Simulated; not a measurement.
All numbers below come from an electronic-structure code, DFT PBE, scalar-relativistic, plane waves, PAW. Several structures of Re₂GeSe₃ were relaxed, and the powder pattern of one of them was computed from 10° to 70° in 2θ (λ = 1.5406 Å; lines under 1 % are left out).

Cu Kα1 powder pattern (kinematic, no thermal factors).
| 2θ (°) | relative intensity |
| --- | --- |
| 13.49 | 100 |
| 30.20 | 8 |
| 32.48 | 1 |
| 35.99 | 77 |
| 40.47 | 12 |
| 41.27 | 4 |
| 42.07 | 39 |
| 44.38 | 22 |
| 45.68 | 41 |
| 48.56 | 3 |
| 51.48 | 4 |
| 56.06 | 4 |
| 57.79 | 3 |
| 60.40 | 5 |
| 61.01 | 13 |
| 62.80 | 8 |
| 63.83 | 3 |
| 66.16 | 4 |
| 69.57 | 2 |

Task: Which structure gives it?
A.

```cif
data_structure
_symmetry_space_group_name_H-M 'P-6m2'
_symmetry_Int_Tables_number 187
_cell_length_a 3.9358
_cell_length_b 3.9358
_cell_length_c 10.4294
_cell_angle_alpha 90.000
_cell_angle_beta 90.000
_cell_angle_gamma 120.000
_cell_volume 139.91
loop_
_atom_site_label
_atom_site_type_symbol
_atom_site_symmetry_multiplicity
_atom_site_Wyckoff_symbol
_atom_site_fract_x
_atom_site_fract_y
_atom_site_fract_z
_atom_site_occupancy
Re1 Re 2 i 0.66667 0.33333 0.38322 1
Ge1 Ge 1 a 0.00000 0.00000 0.00000 1
Se1 Se 2 g 0.00000 0.00000 0.26634 1
Se2 Se 1 d 0.33333 0.66667 0.50000 1
```

B.

```cif
data_structure
_symmetry_space_group_name_H-M 'P4mm'
_symmetry_Int_Tables_number 99
_cell_length_a 3.0352
_cell_length_b 3.0352
_cell_length_c 13.1139
_cell_angle_alpha 90.000
_cell_angle_beta 90.000
_cell_angle_gamma 90.000
_cell_volume 120.81
loop_
_atom_site_label
_atom_site_type_symbol
_atom_site_symmetry_multiplicity
_atom_site_Wyckoff_symbol
_atom_site_fract_x
_atom_site_fract_y
_atom_site_fract_z
_atom_site_occupancy
Re1 Re 1 a 0.00000 0.00000 0.00925 1
Re2 Re 1 b 0.50000 0.50000 0.48419 1
Ge1 Ge 1 b 0.50000 0.50000 0.14031 1
Se1 Se 1 a 0.00000 0.00000 0.60264 1
Se2 Se 1 a 0.00000 0.00000 0.36371 1
Se3 Se 1 b 0.50000 0.50000 0.89990 1
```

C.

```cif
data_structure
_symmetry_space_group_name_H-M 'P-3m1'
_symmetry_Int_Tables_number 164
_cell_length_a 3.1155
_cell_length_b 3.1155
_cell_length_c 13.0090
_cell_angle_alpha 90.000
_cell_angle_beta 90.000
_cell_angle_gamma 120.000
_cell_volume 109.35
loop_
_atom_site_label
_atom_site_type_symbol
_atom_site_symmetry_multiplicity
_atom_site_Wyckoff_symbol
_atom_site_fract_x
_atom_site_fract_y
_atom_site_fract_z
_atom_site_occupancy
Re1 Re 2 d 0.33333 0.66667 0.65674 1
Ge1 Ge 1 a 0.00000 0.00000 0.00000 1
Se1 Se 2 d 0.33333 0.66667 0.21150 1
Se2 Se 1 b 0.00000 0.00000 0.50000 1
```

Result: B. Its strongest line, at 2θ = 13.49°, has d = λ/(2 sin θ) = 6.557 Å and is the (0 0 2) reflection of the conventional P4mm cell with a = 3.035 Å, c = 13.114 Å. The others have their strongest lines at 27.5° (A); 36.0° (C).

The cells needn't be stable.
